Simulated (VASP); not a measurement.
# AgI in VASP: one cell, several levels of theory, part 2 of 2

VASP 6.6.1, plane waves, PAW.

### Step 3. r2SCAN

INCAR

```
ENCUT = 520.000000
SIGMA = 0.010000
EDIFF = 1.00e-07
ALGO = Normal
METAGGA = R2SCAN
PREC = Accurate
IBRION = -1
ISIF = 2
ISMEAR = 0
NBANDS = 16
NELM = 120
NSW = 0
LASPH = .TRUE.
LCHARG = .FALSE.
LWAVE = .FALSE.
LREAL = .FALSE.
```

KPOINTS

```
KPOINTS created by Atomic Simulation Environment
0
Gamma
6 6 6
0 0 0
```

KPOINTS_OPT

```
special points
6
Reciprocal
0.0000000000 0.0000000000 0.0000000000 1
-0.5000000000 -0.5000000000 0.0000000000 1
-0.3750000000 -0.3750000000 0.2500000000 1
-0.3750000000 0.0000000000 0.3750000000 1
0.0000000000 0.0000000000 0.5000000000 1
-0.5000000000 -0.2500000000 0.2500000000 1
```

POSCAR

```
Ag I
 1.0000000000000000
     0.0000000000000000    3.2885749401000002    3.4201179377000002
     3.2885749401000002    0.0000000000000000    3.4201179377000002
     3.2885749401000002    3.2885749401000002    0.0000000000000000
 Ag  I
   1   1
Cartesian
  0.0000000000000000  0.0000000000000000  0.0000000000000000
  1.6442874700500001  1.6442874700500001  1.7100589688500001
```

Run with:

```console
> mpirun -np 1 vasp_std
```

Printed to the terminal (iteration lines stand in OSZICAR):

```text
POSCAR found type information on POSCAR AgI
 POSCAR found :  2 types and       2 ions
 -----------------------------------------------------------------------------
|                                                                             |
|                                                                             |
|     You enforced a specific xc type in the INCAR file but a different       |
|     I HOPE YOU KNOW WHAT YOU ARE DOING!                                     |
|                                                                             |
 -----------------------------------------------------------------------------

 LDA part: xc-table for (None), standard interpolation
 POSCAR, INCAR and KPOINTS ok, starting setup
 FFT: planning ... GRIDC
 FFT: planning ... GRID_SOFT
 FFT: planning ... GRID
 WAVECAR not read
 entering main loop
 Start KPOINTS_OPT (optional k-point list driver)
k-point batch [1-6\6]
```

OSZICAR:

```text
N       E                     dE             d eps       ncg     rms          rms(c)
DAV:   1     0.446480482625E+02    0.44648E+02   -0.78416E+03   960   0.967E+02
DAV:   2    -0.477236274075E+02   -0.92372E+02   -0.86114E+02  1176   0.190E+02
DAV:   3    -0.510668068043E+02   -0.33432E+01   -0.33365E+01  1224   0.383E+01
DAV:   4    -0.511118545948E+02   -0.45048E-01   -0.45046E-01  1448   0.418E+00
DAV:   5    -0.511119925173E+02   -0.13792E-03   -0.13791E-03  1312   0.223E-01    0.461E+00
DAV:   6    -0.465688081535E+02    0.45432E+01   -0.37771E+00   968   0.210E+01    0.563E+00
DAV:   7    -0.465202483740E+02    0.48560E-01   -0.11981E-01  1256   0.401E+00    0.373E+00
DAV:   8    -0.465122970853E+02    0.79513E-02   -0.11567E-01  1128   0.429E+00    0.667E-01
DAV:   9    -0.465135849159E+02   -0.12878E-02   -0.56050E-03  1264   0.690E-01    0.368E-01
DAV:  10    -0.465127432143E+02    0.84170E-03   -0.21647E-03  1104   0.606E-01    0.122E-01
DAV:  11    -0.465127775308E+02   -0.34316E-04   -0.75348E-04  1184   0.266E-01    0.313E-02
DAV:  12    -0.465127803496E+02   -0.28188E-05   -0.28836E-05  1288   0.535E-02    0.263E-02
DAV:  13    -0.465127803232E+02    0.26363E-07   -0.20055E-06  1200   0.133E-02    0.107E-02
DAV:  14    -0.465127800345E+02    0.28866E-06   -0.46571E-06  1264   0.306E-02    0.760E-03
DAV:  15    -0.465127799774E+02    0.57189E-07   -0.42280E-07  1064   0.816E-03
   1 F= -.46512780E+02 E0= -.46512780E+02  d E =-.160247E-58
       N       E                     dE             ncg
DAV:   1     0.118109748783E+04   -0.21243E+04      192
DAV:   2     0.593203267224E+03   -0.58789E+03      216
DAV:   3     0.572115161766E+03   -0.21088E+02      248
DAV:   4     0.571813162065E+03   -0.30200E+00      296
DAV:   5     0.571812354259E+03   -0.80781E-03      280
DAV:   6     0.571812335645E+03   -0.18614E-04      280
DAV:   7     0.571812335579E+03   -0.65959E-07      280
```

From OUTCAR:

```text
k-points           NKPTS =     30   k-points in BZ     NKDIM =     30   number of bands    NBANDS=     16

   NELECT =      18.0000    total number of electrons

   dimension x,y,z NGX =    36 NGY =   36 NGZ =   36
   dimension x,y,z NGXF=    72 NGYF=   72 NGZF=   72

  energy-cutoff  :      520.00
  volume of cell :       73.98
      direct lattice vectors                 reciprocal lattice vectors
     0.000000000  3.288574940  3.420117938    -0.152041541  0.152041541  0.146193789
     3.288574940  0.000000000  3.420117938     0.152041541 -0.152041541  0.146193789
     3.288574940  3.288574940  0.000000000     0.152041541  0.152041541 -0.146193789

 k-points in reciprocal lattice and weights: KPOINTS created by Atomic Simulation Env
   0.00000000  0.00000000  0.00000000       0.005
   0.16666667  0.00000000  0.00000000       0.037
   0.33333333 -0.00000000  0.00000000       0.037
   0.50000000  0.00000000  0.00000000       0.019
   0.16666667  0.16666667  0.00000000       0.009
   0.33333333  0.16666667  0.00000000       0.037
   0.50000000  0.16666667  0.00000000       0.037
  -0.33333333  0.16666667  0.00000000       0.037
[... 22 more k-points ...]

 E-fermi :   2.1687

 k-point     1 :       0.0000    0.0000    0.0000
  band No.  band energies     occupation
      1     -10.7427      2.00000
      2      -1.8484      2.00000
      3      -1.8256      2.00000
      4      -1.8256      2.00000
      5      -0.7531      2.00000
      6      -0.7291      2.00000
      7       1.9864      2.00000
      8       2.0567      2.00000
      9       2.0567      2.00000
     10       3.8279      0.00000
     11       8.3909      0.00000
     12       8.4349      0.00000
     13       8.4349      0.00000
     14      11.2990      0.00000
     15      12.2315      0.00000
     16      12.7147      0.00000

 k-point     2 :       0.1667    0.0000    0.0000
  band No.  band energies     occupation
      1     -10.6841      2.00000
      2      -1.8576      2.00000
      3      -1.7969      2.00000
      4      -1.7787      2.00000
      5      -0.7538      2.00000
      6      -0.7353      2.00000
      7       1.1493      2.00000
      8       1.8489      2.00000
      9       1.9002      2.00000
     10       4.6385      0.00000
     11       8.0406      0.00000
     12       8.6458      0.00000
     13       8.7097      0.00000
     14      11.5644      0.00000
     15      11.8920      0.00000
     16      12.1480      0.00000

 k-point     3 :       0.3333   -0.0000    0.0000
  band No.  band energies     occupation
      1     -10.5623      2.00000
      2      -1.8156      2.00000
      3      -1.7236      2.00000
      4      -1.6865      2.00000
      5      -0.7348      2.00000
      6      -0.7318      2.00000
      7      -0.0387      2.00000
      8       1.5311      2.00000
      9       1.5959      2.00000
     10       5.2369      0.00000
     11       8.5409      0.00000
     12       8.8346      0.00000
     13       8.9642      0.00000
     14      11.5154      0.00000
     15      12.1049      0.00000
     16      12.1543      0.00000

 k-point     4 :       0.5000    0.0000    0.0000
  band No.  band energies     occupation
      1     -10.4991      2.00000
      2      -1.7055      2.00000
      3      -1.6826      2.00000
      4      -1.6427      2.00000
      5      -0.7185      2.00000
      6      -0.7103      2.00000
      7      -0.6236      2.00000
      8       1.3715      2.00000
      9       1.4435      2.00000
     10       5.2721      0.00000
     11       8.6921      0.00000
     12       8.9282      0.00000
     13       9.4138      0.00000
     14      11.5896      0.00000
     15      13.2520      0.00000
     16      13.4277      0.00000

 k-point     5 :       0.1667    0.1667    0.0000
  band No.  band energies     occupation
      1     -10.6685      2.00000
      2      -1.9152      2.00000
      3      -1.7365      2.00000
      4      -1.7365      2.00000
      5      -0.7849      2.00000
      6      -0.7133      2.00000
      7       1.1842      2.00000
      8       1.6546      2.00000
      9       1.6546      2.00000
     10       4.9527      0.00000
     11       7.5203      0.00000
     12       9.0906      0.00000
     13       9.0906      0.00000
     14      10.3344      0.00000
     15      12.8449      0.00000
     16      12.8956      0.00000

 k-point     6 :       0.3333    0.1667    0.0000
  band No.  band energies     occupation
      1     -10.5695      2.00000
      2      -1.9159      2.00000
      3      -1.6465      2.00000
      4      -1.6338      2.00000
      5      -0.7850      2.00000
      6      -0.7037      2.00000
      7       0.2872      2.00000
      8       1.3025      2.00000
      9       1.3161      2.00000
     10       5.7598      0.00000
     11       7.4805      0.00000
     12       8.8992      0.00000
     13       9.5762      0.00000
     14      10.9093      0.00000
     15      12.8450      0.00000
     16      13.2163      0.00000

 k-point     7 :       0.5000    0.1667    0.0000
  band No.  band energies     occupation
      1     -10.4836      2.00000
      2      -1.7883      2.00000
      3      -1.5780      2.00000
      4      -1.5504      2.00000
      5      -0.7379      2.00000
      6      -0.7118      2.00000
      7      -0.5218      2.00000
      8       0.9324      2.00000
      9       1.2115      2.00000
     10       5.9772      0.00000
     11       7.9837      0.00000
     12       9.2923      0.00000
     13       9.4681      0.00000
     14      11.9369      0.00000
     15      13.1001      0.00000
     16      13.3641      0.00000

 k-point     8 :      -0.3333    0.1667    0.0000
  band No.  band energies     occupation
      1     -10.5003      2.00000
      2      -1.7154      2.00000
      3      -1.6976      2.00000
      4      -1.6238      2.00000
      5      -0.7499      2.00000
      6      -0.6999      2.00000
      7      -0.3028      2.00000
      8       0.8230      2.00000
      9       1.4508      2.00000
     10       5.9597      0.00000
     11       8.2718      0.00000
     12       8.7662      0.00000
     13       9.2636      0.00000
     14      11.8032      0.00000
     15      12.5797      0.00000
     16      13.5821      0.00000

[... the tables of k-points 9 to 30 left out ...]

  Total       -0.4824757     -0.4824757     -0.6101464      0.0000000      0.0000000      0.0000000
  in kB      -10.4495960    -10.4495960    -13.2147227      0.0000000      0.0000000      0.0000000
  external PRESSURE =     -11.3713049 kB  Pullay stress =       0.0000000 kB

 POSITION                                       TOTAL-FORCE (eV/Angst)
 -----------------------------------------------------------------------------------
      0.00000      0.00000      0.00000         0.000000      0.000000      0.000000
      1.64429      1.64429      1.71006        -0.000000     -0.000000     -0.000000
 -----------------------------------------------------------------------------------
    total drift:                               -0.000000     -0.000000      0.000003

  FREE ENERGIE OF THE ION-ELECTRON SYSTEM (eV)
  ---------------------------------------------------
  free  energy   TOTEN  =       -46.5127799774 eV

  energy  without entropy=      -46.5127799774  energy(sigma->0) =      -46.51277998
```

Hardware: 1 MPI rank of Intel Xeon Platinum 8488C, shared host.

The levels at the points of KPOINTS_OPT are read from vasprun.xml.

Near the gap, in eV above the top of the last filled band v; c is the band after it:

```tsv
point	v−1	v	c	c+1
Γ	0.00	0.00	1.77	6.33
X	-1.56	-1.56	4.14	4.39
U	-1.80	-1.23	4.47	5.39
K	-1.78	-1.28	4.29	5.26
L	-0.69	-0.61	3.22	6.64
W	-1.92	-1.45	5.07	5.57
```

r2SCAN gives a direct gap of 1.77 eV at Γ. Pressure: -1.14 GPa; the forces vanish within 0.01 eV/Å.

### Step 4. Results

This closing draws on all 2 parts.

```
 level  gap (eV)  pressure (GPa)  unnamed: gap (eV)  unnamed: pressure (GPa)
   PBE      1.32           -0.46              1.32                   -0.41
r2SCAN      1.77           -1.14              1.80                   -1.05
```

What this shows: The gap runs from 1.32 eV (PBE) to 1.77 eV (r2SCAN). Spin-orbit coupling is left out, though the cell holds I (Z = 53); in an element this heavy it can shift bands and gaps by tenths of an eV. The pressure is highest with PBE (-0.5 GPa) and lowest with r2SCAN (-1.1 GPa), which orders the cells that they would relax to. The two programs agree on the gap within 0.04 eV, far less than the spread between functionals. Each program uses its own PAW datasets and cutoff. VASP's cell holds 18 valence electrons and the unnamed code's 36.

Wall times with 2 atoms in the input: PBE single point, 50 s; r2SCAN single point, 1.8 min. They ran on one MPI rank of Intel Xeon Platinum 8488C. This isn't a like-for-like benchmark. The machines were shared with other jobs, which can slow a run.
